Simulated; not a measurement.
Theory: DFT PBE, scalar-relativistic, plane waves, PAW. Settings: cutoff 420 eV, Γ-centred meshes spaced at most about 0.3 Å⁻¹, and about 0.25 Å⁻¹ or finer for metals (2π included), Gaussian smearing. Spin is collinear in cells that carry moments; the others ran without spin or lost their moments.

Each guess is relaxed in cell and atoms at zero pressure, on a coarse mesh first where it starts far from rest and then on a converged one. The steps can't lower the symmetry of the start, but it can rise. Energies are static (0 K, no zero-point motion).

Two unrelaxed guesses for CsZn₄Mo:

A.

Space group P6/mmm (No. 191). a = 4.932 Å, b = 4.932 Å, c = 5.948 Å, α = 90.00°, β = 90.00°, γ = 120.00°
```csv
atom,site,symmetry,x,y,z
Cs,1a,6/mmm,0.0000,0.0000,0.0000
Zn,2d,-6m2,0.3333,0.6667,0.5000
Zn,2c,-6m2,0.3333,0.6667,0.0000
Mo,1b,6/mmm,0.0000,0.0000,0.5000
```

B.

Space group P4/mmm (No. 123). a = 4.208 Å, b = 4.208 Å, c = 6.449 Å, α = 90.00°, β = 90.00°, γ = 90.00°
```tsv
atom	site	symmetry	x	y	z
Cs	1a	4/mmm	0.0000	0.0000	0.0000
Zn	4i	2mm.	0.5000	0.0000	0.7141
Mo	1d	4/mmm	0.5000	0.5000	0.5000
```

Task: Where do they end, and which end is lower?

Result: B ends lower, by 0.61 eV/atom. A: P6/mmm at 20.9 Å³/atom → P6/mmm at 24.9 Å³/atom; B: P4/mmm at 19.0 Å³/atom → P4/mmm at 27.7 Å³/atom. Counting all near atoms (those within 1.25 times the shortest distance at each site; a plus sign parts nearer from farther groups), the end of A has Cs 8, Zn 8, Mo 8 and the end of B has Cs 8+4, Zn 3+4, Mo 8. End of A. Conventional cell: a = 5.217 Å, c = 6.326 Å. Cs has 6 Zn at 3.01 Å, 2 Mo at 3.16 Å, 12 Zn at 4.37 Å and 6 Cs at 5.22 Å; around Zn on its first site lie 5 Zn at 3.01–3.16 Å and 3 Mo at 3.01 Å; Mo is surrounded by 6 Zn at 3.01 Å and 2 Cs at 3.16 Å; 1 more site not described. End of B. Conventional cell: a = 4.326 Å, c = 8.879 Å. Cs has 8 Zn at 3.76 Å and 4 Cs at 4.33 Å; Zn is surrounded by 2 Mo at 2.56 Å, 1 Zn at 2.74 Å, 4 Zn at 3.06 Å and 2 Cs at 3.76 Å; around Mo lie 8 Zn at 2.56 Å.

Ends held by symmetry can be saddle points. Even the lowest of the cells shown lies +0.42 eV/atom against the elements. The magnetic state reached may not be the lowest. Some types were kept out of the candidates beforehand, so the set may lack a known form.
